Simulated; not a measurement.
**Energy, volume and coordination in Cu₃SbP₄**

Method: DFT PBE, scalar-relativistic, plane waves, PAW. All cells share a 420 eV cutoff and Γ-centred k meshes spaced at most about 0.3 Å⁻¹ (about 0.25 or finer for metals, 2π included). No spin polarisation.

Temperature and zero-point effects are left out. Rows are sorted by volume; energies count from the lowest form computed. Coordination counts P atoms around Cu and Sb (those within 1.25 times the shortest such distance or 1.15 times the sum of covalent radii; a plus sign parts nearer from farther groups; the shortest distance is added where it is long for a bond; a slash parts the counts of unlike sites).

```tsv
row	form	source	atoms	coordination	V (Å³/atom)	gap on mesh (eV)	ΔE (meV/atom)
1	Pm-3m	invented	8	Cu 4, Sb 12+8 from 3.6 Å	15.9	0	148
2	Pmm2	invented	8	Cu 4, Sb 4	19.4	0	30
3	P-43m	invented	8	Cu 4, Sb 4	19.5	0	0
4	Amm2	invented	8	Cu 4, Sb 4	19.5	0	39
5	P3m1	invented	8	Cu 4/5, Sb 3	20.0	0	?
```

The cell of row 5:

```
CELL_PARAMETERS angstrom
3.85047 0.00000 0.00000
-1.92523 3.33460 0.00000
0.00000 0.00000 12.45732
ATOMIC_POSITIONS crystal
Cu 0.00000 0.00000 0.20497
Cu 0.33333 0.66667 0.06247
Cu 0.33333 0.66667 0.44805
Sb 0.00000 0.00000 0.74255
P 0.00000 0.00000 0.02013
P 0.00000 0.00000 0.39696
P 0.33333 0.66667 0.62973
P 0.33333 0.66667 0.25514
```

Problem. Estimate the missing energy, and say where the row ranks.

Solution. 64 meV/atom, which puts it above row 4 and below row 1. Counting P atoms around Cu and Sb, row 5 has Cu 4/5, Sb 3 and the lowest form (row 3) has Cu 4, Sb 4.

An observed structure of this formula, if there is one, may be missing.

For metals, differences of a few meV/atom aren't resolved. No dispersion correction is applied, so the spacing and binding between layers, chains or molecules are poorly described (P3m1), and this can change margins and order among such cells. Spin–orbit coupling, which can matter for Sb, is left out. Cells relaxed within their symmetry can be saddle points. Some structure types and database cells were kept out of the candidates from the start, so a known form may be missing.
